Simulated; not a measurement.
Energy ranking of Mg3SeS2 structures

Method: DFT PBE, scalar-relativistic, plane waves, PAW. All cells share a 420 eV cutoff and Γ-centred k meshes spaced at most about 0.3 Å⁻¹ (about 0.25 or finer for metals, 2π included). No spin polarisation.

The zero of energy is the elements' standard structures at the same level; no fitted shifts are applied.

These are static total energies at zero pressure. The comparison covers the computed candidates alone. Weakly bound directions are ill-defined at this level, which has no dispersion term (P6/mmm at 35.1 Å³/atom), and this can change margins and order among such cells. Kohn–Sham gaps at this level usually fall short of measured ones. The zero gap of P6/mmm at 20.2 Å³/atom, P6/mmm at 20.9 Å³/atom, P6/mmm at 20.4 Å³/atom, P6/mmm at 35.1 Å³/atom may come from the functional, which often closes small gaps. The reference forms of S and Se are held partly by dispersion forces, which this level lacks.

Invented guesses were relaxed alike, and ends that match in structure were merged. ΔE counts from the first row. Coordination counts S or Se atoms around Mg (for each partner element, those within 1.25 times its shortest distance or 1.15 times the sum of covalent radii, where it is the nearest in units of that sum or under 1.3; a plus sign parts groups by distance over the sum of covalent radii; a slash parts the counts of unlike sites). The ends were matched against large subsets of the Crystallography Open Database and the Materials Project, so a missing match doesn't prove that a structure is unreported.

| # | reached from | type and space group | atoms | Å³/atom | coordination | ΔE (meV/atom) | gap on mesh (eV) | in databases |
| --- | --- | --- | --- | --- | --- | --- | --- | --- |
| 1 | Li3NdAs2 type (P-3m1) | P-3m1 (No. 164) | 6 | 18.9 | Mg 6 | 0 | 1.97 | no match |
| 2 | random cell | P6/mmm (No. 191) | 6 | 20.2 | Mg 4+2 | 346 | 0.00 | no match |
| 3 | LaGa2Pt3 type (P6/mmm) | P6/mmm (No. 191) | 6 | 20.9 | Mg 4 | 564 | 0.00 | no match |
| 4 | random cell | P6/mmm (No. 191) | 6 | 20.4 | Mg 2+3/2+6 | 721 | 0.00 | no match |
| 5 | random cell | P6/mmm (No. 191) | 6 | 35.1 | Mg 2 | 1118 | 0.00 | no match |
| 6 | random cell | Fmmm (No. 69) | 6 | 28.5 | Mg 1/4 | 1328 | 0.00 | no match |

The lowest: Space group P-3m1 (No. 164), trigonal, a = 3.764 Å, c = 9.224 Å. Around Mg on a site of symmetry -3m lie 6 S at 2.64 Å; Mg on a site of symmetry 3m is surrounded by 3 S at 2.64 Å and 3 Se at 2.71 Å; Se is surrounded by 6 Mg at 2.71 Å; around S lie 6 Mg at 2.64 Å. Its energy over the elements is −1.365 eV/atom. It lies below the elements, which doesn't yet make it stable against other compounds or structures. An observed structure of this formula, if there is one, may be missing.

```
Mg Se S
1.0
     3.76367    0.00000    0.00000
    -1.88183    3.25943    0.00000
     0.00000    0.00000    9.22364
Mg Se S
3 1 2
Direct
  0.00000 0.00000 0.50000
  0.66667 0.33333 0.17567
  0.33333 0.66667 0.82433
  0.00000 0.00000 0.00000
  0.33333 0.66667 0.33776
  0.66667 0.33333 0.66224
```

The second: Space group P6/mmm (No. 191), hexagonal, a = 6.262 Å, c = 3.576 Å. Mg has 4 S at 2.54 Å, 4 Mg at 3.13 Å and 2 Se at 3.13 Å; around Se lie 6 Mg at 3.13 Å and 2 Se at 3.58 Å; S has 6 Mg at 2.54 Å. Counting S or Se atoms around Mg, the first has Mg 6 and the second has Mg 4+2. Cells relaxed within their symmetry can be saddle points. Some candidate types were left out of the draw beforehand, so a known form may be missing.
